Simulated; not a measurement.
SbAs (CsCl type), DFT, PBE, PAW with the program's default frozen-core files, scalar-relativistic, on 1 thread of Arm Neoverse V1 (shared host).

Command: `dft run input.yaml --threads 1 --pin off --max-ram 3584MiB --backend cpu --events-out ev --progress --plain --runs-dir out`

```yaml
crystal:
  lattice:
    - [3.0431154606, 0.0, 0.0]
    - [0.0, 3.0431154606, 0.0]
    - [0.0, 0.0, 3.0431154606]
  atoms:
    - { symbol: Sb, position: [0.0, 0.0, 0.0] }
    - { symbol: As, position: [0.5, 0.5, 0.5] }
kpoints:
  mp_grid: { grid: [15, 15, 15] }
scf:
  occupations: { method: fermi_dirac, width: 0.05 }
hamiltonian:
  xc: pbe
  pseudopotentials: { kind: paw }
output:
  forces: true
  stress: true
  eigenvalues: true
relax:
  f_tol: 0.005
  max_steps: 40
  cell: { p_target: 120.0, stress_tol: 0.06 }
```

Problem. How large is the problem that the program sets up?

Solution. 120 irreducible k-points, 515 plane waves at Γ, 19 bands.

Problem. About how long does it take?

Solution. 28 s of wall time for 32 SCF iterations over 5 geometries. Times on shared machines scatter by tens of per cent.
